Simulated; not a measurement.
**La2InGe2 (element-swapped structure): how the settings move a single-point run**

Aim: see which settings change the result for La2InGe2 (element-swapped structure), by how much, and at what cost.

Computed with an electronic-structure code (reference: DFT PBE, plane waves, PAW, scalar-relativistic, no spin polarisation, unless a step's input says otherwise).

## Step 1: Starting point

The structure is tetragonal, space group P4/mbm (No. 127). The conventional cell has a = 7.706 Å, b = 7.706 Å, c = 4.464 Å, α = 90.00°, β = 90.00°, γ = 90.00°. Around In (site symmetry 4/m) lie 4 Ge at 3.08 Å. La (site symmetry m2m) has 6 Ge at 3.14 to 3.24 Å and 4 In at 3.60 Å as nearest neighbours. Ge (site symmetry m2m) has 1 Ge at 2.57 Å as nearest neighbours.

Coordinates:

```xyz
10
Lattice="7.7064 0.0000 0.0000 0.0000 7.7064 0.0000 0.0000 0.0000 4.4641" Properties=species:S:1:pos:R:3 pbc="T T T"
In    0.0000    0.0000    0.0000
In    3.8532    3.8532    0.0000
La    1.3845    5.2376    2.2320
La    2.4687    1.3845    2.2320
La    6.3219    2.4687    2.2320
La    5.2376    6.3219    2.2320
Ge    2.9432    6.7964    0.0000
Ge    0.9100    2.9432    0.0000
Ge    4.7632    0.9100    0.0000
Ge    6.7964    4.7632    0.0000
```

## Step 2: Reference

Input file input.yaml:

```yaml
crystal:
  lattice:
    - [7.70639, 0.0, 0.0]
    - [0.0, 7.70639, 0.0]
    - [0.0, 0.0, 4.464061]
  atoms:
    - { symbol: In, position: [0.0, 0.0, 0.0] }
    - { symbol: In, position: [0.5, 0.5, 0.0] }
    - { symbol: La, position: [0.17965, 0.67965, 0.5] }
    - { symbol: La, position: [0.32035, 0.17965, 0.5] }
    - { symbol: La, position: [0.82035, 0.32035, 0.5] }
    - { symbol: La, position: [0.67965, 0.82035, 0.5] }
    - { symbol: Ge, position: [0.38192, 0.88192, 0.0] }
    - { symbol: Ge, position: [0.11808, 0.38192, 0.0] }
    - { symbol: Ge, position: [0.61808, 0.11808, 0.0] }
    - { symbol: Ge, position: [0.88192, 0.61808, 0.0] }
  symmetry: { tolerance: 0.0003 }
kpoints:
  mp_grid: { grid: [3, 3, 4], shift: [0, 0, 0] }
magnetization:
  spin_polarized: false
scf:
  occupations: { method: gaussian, width: 0.0919 }
hamiltonian:
  pseudopotentials: { kind: paw }
  xc: pbe
basis:
  ecutwfc: 420
output:
  forces: true
  stress: true
  eigenvalues: true
  write_density: true
  write_potential: true
  elf: true
  volumetric_format: npy
```

Launch:

```console
> dft run input.yaml --threads 1 --pin off --max-ram 2560MiB --backend cpu --events-out ev --progress --plain --runs-dir out
```

Standard output, shortened:

```text
Warning: RAYON_NUM_THREADS=1 ignored (pool sized by the plan → 1); use --threads N
[...]
Pseudopotentials: kind: paw
Pseudopotential: In, paw, valence charge 13, recommended cutoff 420 eV (normal), In.paw
Pseudopotential: La, paw, valence charge 11, recommended cutoff 420 eV (normal), La.paw
Pseudopotential: Ge, paw, valence charge 14, recommended cutoff 420 eV (normal), Ge.paw
Functional definition: PBE
[...]
Crystal: 10 atoms, lattice volume = 265.114 Å³
Basis set: ecut = 420 eV, 5211 PW (Γ), exchange–correlation on 108×108×60 points (8 copies of the dense FFT grid, shifted against one another)
Bands: 76, of which v1, the nominal top of the filled ones, is band 63 counted from 1 (62 counted from 0)
Symmetry: 16 space group operations
Space group: P4/mbm (ITA 127), of the structure as read, at distance tolerance 1.9e-3 Å
k-points: 9 of 36
[...]
SCF iter   1: F=—  HF=-53383.756497 eV  |F-HF|=—  |Δ(HF+E_count)|=         —  Δρ=2.06e-3  dr2=8.11e-3  ethr=1.77e-3  ⟨swp⟩=6.7  Hψ=2664  notcnv=0
[...]
SCF iter   7: F=-53383.750882 eV  HF=-53383.750882 eV  |F-HF|=1.69e-9  |Δ(HF+E_count)|=   1.52e-7  Δρ=2.17e-6  dr2=8.40e-9  ethr=7.94e-11  ⟨swp⟩=18.9  Hψ=5721  notcnv=0
[...]
SCF converged after 7 iterations
Free energy (F): -53383.750882 eV
[...]
E sigma→0 (E₀):  -53383.747263 eV
Entropy (-TS):   -0.007237 eV (-0.724 meV/atom)
Fermi energy:    11.278906 eV
[...]
--- Forces (eV/Å), atoms counted from 1 ---
  atom   1  In    -0.00000000     0.00000000     0.00000000
  atom   2  In     0.00000000    -0.00000000     0.00000000
  atom   3  La     0.00270853     0.00270853     0.00000000
  atom   4  La    -0.00270853     0.00270853     0.00000000
  atom   5  La    -0.00270853    -0.00270853     0.00000000
  atom   6  La     0.00270853    -0.00270853     0.00000000
  atom   7  Ge     0.06974170     0.06974170     0.00000000
  atom   8  Ge    -0.06974170     0.06974170     0.00000000
[...]
--- Stress (GPa, compression-positive) ---
       -0.114780       0.000000       0.000000
        0.000000      -0.114780       0.000000
        0.000000       0.000000       0.312786
  P = ⅓ Tr σ = 0.0277 GPa (0.277 kbar)
--- Band table (eV; the first three rows and the last of 9) ---
[...]
```

Wall time 13 s (1 thread of Intel Xeon Platinum 8375C at 2.90GHz (Ice Lake), shared host); peak memory 0.64 GiB.

## Step 3: Changed: mp_grid.grid [2, 2, 3], eigensolver.kind davidson

Edit input.yaml of step 2 so:

```diff
@@ -18,3 +18,3 @@
 kpoints:
-  mp_grid: { grid: [3, 3, 4], shift: [0, 0, 0] }
+  mp_grid: { grid: [2, 2, 3], shift: [0, 0, 0] }
 magnetization:
@@ -23,2 +23,3 @@
   occupations: { method: gaussian, width: 0.0919 }
+  eigensolver: { kind: davidson }
 hamiltonian:
```

Launch:

```console
> dft run input.yaml --threads 1 --pin off --max-ram 2560MiB --backend cpu --events-out ev --progress --plain --runs-dir out
```

Standard output, shortened:

```text
Warning: RAYON_NUM_THREADS=1 ignored (pool sized by the plan → 1); use --threads N
[...]
[... 5 set-up lines as earlier in the session ...]
[...]
Crystal: 10 atoms, lattice volume = 265.114 Å³
Basis set: ecut = 420 eV, 5211 PW (Γ), exchange–correlation on 108×108×60 points (8 copies of the dense FFT grid, shifted against one another)
Bands: 76, of which v1, the nominal top of the filled ones, is band 63 counted from 1 (62 counted from 0)
[... 2 set-up lines as earlier in the session ...]
k-points: 6 of 12
[...]
SCF converged after 8 iterations
Free energy (F): -53383.699272 eV
[...]
E sigma→0 (E₀):  -53383.687653 eV
Entropy (-TS):   -0.023238 eV (-2.324 meV/atom)
Fermi energy:    11.125351 eV
[...]
--- Forces (eV/Å), atoms counted from 1 ---
  atom   1  In     0.00000000     0.00000000     0.00000000
  atom   2  In     0.00000000    -0.00000000     0.00000000
  atom   3  La    -0.03798044    -0.03798044     0.00000000
  atom   4  La     0.03798044    -0.03798044     0.00000000
  atom   5  La     0.03798044     0.03798044     0.00000000
  atom   6  La    -0.03798044     0.03798044     0.00000000
  atom   7  Ge     0.18783876     0.18783876     0.00000000
  atom   8  Ge    -0.18783876     0.18783876     0.00000000
[...]
--- Stress (GPa, compression-positive) ---
       -1.299973       0.000000       0.000000
        0.000000      -1.299973       0.000000
        0.000000       0.000000       1.133998
  P = ⅓ Tr σ = -0.4886 GPa (-4.886 kbar)
--- Band table (eV; the first three rows and the last of 6) ---
[...]
```

Run time: 13 s. Hardware: 1 thread of Intel Xeon Platinum 8375C at 2.90GHz (Ice Lake), shared host; peak memory 0.61 GiB.

Changing the k-point mesh and solver moves the energy by +5.2 meV/atom, and the pressure goes from 0.0 to -0.5 GPa and the largest force goes from 0.10 to 0.27 eV/Å. Sampling errors of the energy have no fixed sign. Of the settings changed, the mesh is the one that moves energies this far. The variant is not converged in its settings.

## Step 4: Changing settings: symmetry.detect false, ecutrho_ratio 6, tolerance left out

Edit input.yaml of step 2 so:

```diff
@@ -16,3 +16,3 @@
     - { symbol: Ge, position: [0.88192, 0.61808, 0.0] }
-  symmetry: { tolerance: 0.0003 }
+  symmetry: { detect: false }
 kpoints:
@@ -28,2 +28,3 @@
   ecutwfc: 420
+  ecutrho_ratio: 6
 output:
@@ -32,5 +33 @@
   eigenvalues: true
-  write_density: true
-  write_potential: true
-  elf: true
-  volumetric_format: npy
```

Launch:

```console
> dft run input.yaml --threads 1 --pin off --max-ram 2560MiB --backend cpu --events-out ev --progress --plain --runs-dir out
```

Standard output, shortened:

```text
Warning: RAYON_NUM_THREADS=1 ignored (pool sized by the plan → 1); use --threads N
[...]
[... 5 set-up lines as earlier in the session ...]
[...]
Crystal: 10 atoms, lattice volume = 265.114 Å³
Basis set: ecut = 420 eV, 5211 PW (Γ), exchange–correlation on 128×128×80 points (8 copies of the dense FFT grid, shifted against one another)
Bands: 76, of which v1, the nominal top of the filled ones, is band 63 counted from 1 (62 counted from 0)
Symmetry: 1 space group operations
k-points: 19 of 36 (time reversal used)
[...]
SCF converged after 8 iterations
Free energy (F): -53383.750849 eV
[...]
E sigma→0 (E₀):  -53383.747231 eV
Entropy (-TS):   -0.007237 eV (-0.724 meV/atom)
Fermi energy:    11.278909 eV
[...]
--- Forces (eV/Å), atoms counted from 1 ---
  atom   1  In     0.00000959     0.00000192    -0.00000000
  atom   2  In    -0.00000172    -0.00000966    -0.00000001
  atom   3  La     0.00270766     0.00268489    -0.00000026
  atom   4  La    -0.00273377     0.00273393    -0.00000009
  atom   5  La    -0.00268519    -0.00270742     0.00000037
  atom   6  La     0.00270786    -0.00270825     0.00000007
  atom   7  Ge     0.06972945     0.06974166     0.00000002
  atom   8  Ge    -0.06973665     0.06973644    -0.00000004
[...]
--- Stress (GPa, compression-positive) ---
       -0.114758      -0.000002       0.000000
       -0.000002      -0.114758       0.000000
        0.000000       0.000000       0.312746
  P = ⅓ Tr σ = 0.0277 GPa (0.277 kbar)
--- Band table (eV; the first three rows and the last of 19) ---
[...]
```

It took 32 s on 1 thread of Intel Xeon Platinum 8375C at 2.90GHz (Ice Lake), shared host; peak memory 0.75 GiB.

Changing the use of symmetry and numerical grids hardly moves the energy: 0.0 meV/atom.

## Step 5: Variant: scf.algorithm direct_min, xc lda

Edit input.yaml of step 2 so:

```diff
@@ -23,5 +23,6 @@
   occupations: { method: gaussian, width: 0.0919 }
+  algorithm: direct_min
 hamiltonian:
   pseudopotentials: { kind: paw }
-  xc: pbe
+  xc: lda
 basis:
@@ -32,5 +33 @@
   eigenvalues: true
-  write_density: true
-  write_potential: true
-  elf: true
-  volumetric_format: npy
```

Launch:

```console
> dft run input.yaml --threads 1 --pin off --max-ram 2560MiB --backend cpu --events-out ev --progress --plain --runs-dir out
```

Standard output, shortened:

```text
Warning: RAYON_NUM_THREADS=1 ignored (pool sized by the plan → 1); use --threads N
[...]
[... 4 set-up lines as earlier in the session ...]
Functional definition: SPW92
[...]
Crystal: 10 atoms, lattice volume = 265.114 Å³
Basis set: ecut = 420 eV, 5211 PW (Γ)
Bands: 76, of which v1, the nominal top of the filled ones, is band 63 counted from 1 (62 counted from 0)
[... 2 set-up lines as earlier in the session ...]
k-points: 9 of 36
[...]
SCF iter   1: F=—  HF=-52089.596674 eV  |F-HF|=—  |Δ(HF+E_count)|=         —  Δρ=6.09e-3  dr2=6.17e-2  ethr=1.77e-3  ⟨swp⟩=5.7  Hψ=3120  notcnv=0
[...]
Free energy (F): -52089.583127 eV
[...]
E sigma→0 (E₀):  -52089.579527 eV
Entropy (-TS):   -0.007200 eV (-0.720 meV/atom)
Fermi energy:    10.944381 eV
[...]
--- Forces (eV/Å), atoms counted from 1 ---
  atom   1  In     0.00000000    -0.00000000     0.00000000
  atom   2  In     0.00000000    -0.00000000     0.00000000
  atom   3  La    -0.00666713    -0.00666713     0.00000000
  atom   4  La     0.00666713    -0.00666713     0.00000000
  atom   5  La     0.00666713     0.00666713     0.00000000
  atom   6  La    -0.00666713     0.00666713     0.00000000
  atom   7  Ge     0.12624680     0.12624680     0.00000000
  atom   8  Ge    -0.12624680     0.12624680     0.00000000
[...]
--- Stress (GPa, compression-positive) ---
       -4.796629       0.000000       0.000000
        0.000000      -4.796629       0.000000
        0.000000       0.000000      -4.403922
  P = ⅓ Tr σ = -4.6657 GPa (-46.657 kbar)
--- Band table (eV; the first three rows and the last of 9) ---
[...]
```

Run time: 37 s. Hardware: 1 thread of Intel Xeon Platinum 8375C at 2.90GHz (Ice Lake), shared host; peak memory 0.86 GiB.

A change of functional puts the total energy on another scale; the pressure goes from 0.0 to -4.7 GPa and the largest force goes from 0.10 to 0.18 eV/Å. At this fixed cell a lower pressure means that this functional prefers a smaller volume than the reference.

## Step 6: Changing settings: occupations.method fermi_dirac, occupations.width 0.01, pseudopotentials.kind nc, pseudopotentials.accuracy standard, dispersion d4

Edit input.yaml of step 2 so:

```diff
@@ -22,6 +22,7 @@
 scf:
-  occupations: { method: gaussian, width: 0.0919 }
+  occupations: { method: fermi_dirac, width: 0.01 }
 hamiltonian:
-  pseudopotentials: { kind: paw }
+  pseudopotentials: { kind: nc, accuracy: standard }
   xc: pbe
+  dispersion: d4
 basis:
@@ -32,5 +33 @@
   eigenvalues: true
-  write_density: true
-  write_potential: true
-  elf: true
-  volumetric_format: npy
```

Launch:

```console
> dft run input.yaml --threads 1 --pin off --max-ram 2560MiB --backend cpu --events-out ev --progress --plain --runs-dir out
```

Standard output, shortened:

```text
Warning: basis.ecutwfc = 420 eV is below the records' recommended 1496.626244 eV, and the density's cutoff is lower with it unless basis.ecutrho_ratio is high enough to keep the records' density cutoff: compare with a run at a higher cutoff
Warning: RAYON_NUM_THREADS=1 ignored (pool sized by the plan → 1); use --threads N
[...]
Pseudopotentials: kind: nc
Pseudopotential: In, nc, valence charge 13, recommended cutoff 952.398519 eV (normal), In.nc.paw (PseudoDojo's, or run here from an input of PseudoDojo's; its table is named by hamiltonian.pseudopotentials.accuracy)
Pseudopotential: La, nc, valence charge 11, recommended cutoff 1496.626244 eV (normal), La.nc.paw (PseudoDojo's, or run here from an input of PseudoDojo's; its table is named by hamiltonian.pseudopotentials.accuracy)
Pseudopotential: Ge, nc, valence charge 14, recommended cutoff 1061.244064 eV (normal), Ge.nc.paw (PseudoDojo's, or run here from an input of PseudoDojo's; its table is named by hamiltonian.pseudopotentials.accuracy)
[... 1 set-up line as earlier in the session ...]
[...]
SCF iter   9: F=-16648.852447 eV  HF=-16648.852447 eV  |F-HF|=8.71e-9  |Δ(HF+E_count)|=   4.49e-8  Δρ=2.53e-6  dr2=1.42e-8  ethr=7.94e-11  ⟨swp⟩=19.4  Hψ=3940  notcnv=0
[...]
SCF converged after 9 iterations
Free energy (F): -16648.852447 eV
[...]
E sigma→0 (E₀):  -16648.851819 eV
Entropy (-TS):   -0.001255 eV (-0.126 meV/atom)
Fermi energy:    11.891473 eV
[...]
--- Forces (eV/Å), atoms counted from 1 ---
  atom   1  In    -0.00000000     0.00000000     0.00000000
  atom   2  In     0.00000000    -0.00000000     0.00000000
  atom   3  La    -0.15430867    -0.15430867     0.00000000
  atom   4  La     0.15430867    -0.15430867     0.00000000
  atom   5  La     0.15430867     0.15430867     0.00000000
  atom   6  La    -0.15430867     0.15430867     0.00000000
  atom   7  Ge     0.20218470     0.20218470     0.00000000
  atom   8  Ge    -0.20218470     0.20218470     0.00000000
[...]
--- Stress (GPa, compression-positive) ---
       -6.674928       0.000000       0.000000
        0.000000      -6.674928       0.000000
        0.000000       0.000000      -7.722483
  P = ⅓ Tr σ = -7.0241 GPa (-70.241 kbar)
--- Band table (eV; the first three rows and the last of 9) ---
[...]
```

Wall time 9.1 s (1 thread of Intel Xeon Platinum 8375C at 2.90GHz (Ice Lake), shared host); peak memory 0.5 GiB.

After a change of potentials the difference of the totals has no physical meaning; the pressure goes from 0.0 to -7.0 GPa and the largest force goes from 0.10 to 0.29 eV/Å. The smearing and dispersion term changed too. The cutoff is far under what these potentials recommend, so these values carry a basis error that can be large.

## Step 7: All runs together

| run | ending | energy change | pressure (GPa) | gap (eV) | force (eV/Å) | cycles | time |
| --- | --- | --- | --- | --- | --- | --- | --- |
| reference | converged | 0 | 0.0 | 0.00 | 0.10 | 7 | 13 s |
| 1: mp_grid.grid [2, 2, 3], eigensolver.kind davidson | converged | +5.2 meV/atom | -0.5 | 0.00 | 0.27 | 8 | 13 s |
| 2: symmetry.detect false, ecutrho_ratio 6, tolerance left out | converged | 0.0 meV/atom | 0.0 | 0.00 | 0.10 | 8 | 32 s |
| 3: scf.algorithm direct_min, xc lda | converged | not comparable | -4.7 | 0.00 | 0.18 | 6 | 37 s |
| 4: occupations.method fermi_dirac, occupations.width 0.01, pseudopotentials.kind nc, pseudopotentials.accuracy standard, dispersion d4 | converged | not comparable | -7.0 | 0.00 | 0.29 | 9 | 9.1 s |

Times don't compare one to one where runs were asked for different outputs or read a saved state (see the inputs); cycles may leave out searches for a lower state.

Residual by cycle in the longest SCF loop of each run; runs are numbered as in the table. The quantity is the density residual dr2, in eV.

```csv
cycle,reference,run 1,run 2,run 3,run 4
1,0.00811,0.0371,0.00812,0.0617,201
2,0.00223,0.00668,0.00224,0.0242,34.7
3,3.3e-4,3.0e-4,3.3e-4,0.001,0.384
4,3.8e-5,2.2e-5,3.9e-5,6.9e-5,0.00539
5,3.1e-6,4.0e-6,3.8e-6,8.3e-7,2.3e-4
6,1.9e-7,8.4e-7,6.1e-7,1.6e-8,2.7e-5
7,8.4e-9,2.0e-7,6.3e-7,-,3.8e-6
8,-,4.1e-8,1.2e-8,-,2.9e-7
9,-,-,-,-,1.4e-8
```

What this shows: Of the converged runs whose energies compare with the reference's, «mp_grid.grid [2, 2, 3], eigensolver.kind davidson» moves the energy most (+5.2 meV/atom) and «symmetry.detect false, ecutrho_ratio 6, tolerance left out» least (0.0 meV/atom). Run 4 ran under the cutoff that the potentials recommend, as the log warns, so basis error is mixed into its values, and swamps them where the cutoff is far short.

The reference has limits of its own: its mesh is coarse for a cell with so small a gap or none; the structure is made up and not relaxed.
